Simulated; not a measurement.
CuO:

```
Cu O
1.0
     3.42205    0.00000    0.00000
     0.00000    3.42205    0.00000
     0.00000    0.00000    4.26046
Cu O
2 2
Direct
  0.00000 0.50000 0.00000
  0.50000 0.00000 0.50000
  0.00000 0.00000 0.25000
  0.00000 0.00000 0.75000
```

Measurements of this composition are mostly on another form, of space group No. 15.

Base run:

- Program: an electronic-structure code
- Functional: PBE
- Potentials or basis: built-in PAW
- Cutoff: 420 eV (not typed: the program's choice for these potentials)
- k mesh: 8 × 8 × 6
- Occupations: fermi-dirac, width 0.05 eV
- Spin: no spin polarisation
- Hubbard terms: Cu d U = 2 eV

Its results: band gap on the k mesh none (metal or under the smearing width); pressure -1.8 GPa.

The run is repeated on the same cell with these changes: hubbard terms from Cu d U = 2 eV to Cu d U = 1 eV. What comes out?

Band gap on the k mesh none (metal or under the smearing width); pressure -2.3 GPa.

Caveats: the run has no spin polarisation; U without spin polarisation on a metal has little footing.

Cost: of two timed runs behind this (PBE+U band structure; inputs of 4 atoms), the shorter took 10 s of wall time and the longer 11 s, on 2 threads of Intel Xeon Platinum 8259CL (Skylake/Cascade Lake). The hosts were shared with other jobs. The program was a development build.
